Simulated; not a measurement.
# Equation of state of tungsten, omega (AlB2-type)

The calculation used an electronic-structure code, DFT, LDA (PW92), plane waves (420 eV) with PAW, scalar-relativistic. (PAW data from PBE, frozen cores regenerated.)

The cell is scaled uniformly from the relaxed one, with fractional coordinates and shape fixed. Energies are extrapolated to zero smearing, pressures are those at the given smearing. Magnetic state: spin not included.

```tsv
V (Å³/atom)	E − E₀ (meV/atom)	P (GPa)
13.872	271.5	51.22
14.502	112.3	30.65
15.133	26.2	13.91
15.764	-0.1	0.25
16.394	22.3	-10.88
17.025	84.4	-19.93
17.655	178.6	-27.26
```

Problem. Fit a third-order Birch-Murnaghan equation.

Solution. V₀ = 15.77 Å³/atom, B₀ = 307 GPa, B₀′ = 4.1.

Cost: 7 timed runs behind this (inputs of 3 atoms) took 2.5 to 3.7 s of wall time each (median 2.6 s), on 2 threads (processor not recorded). The program was a development build.
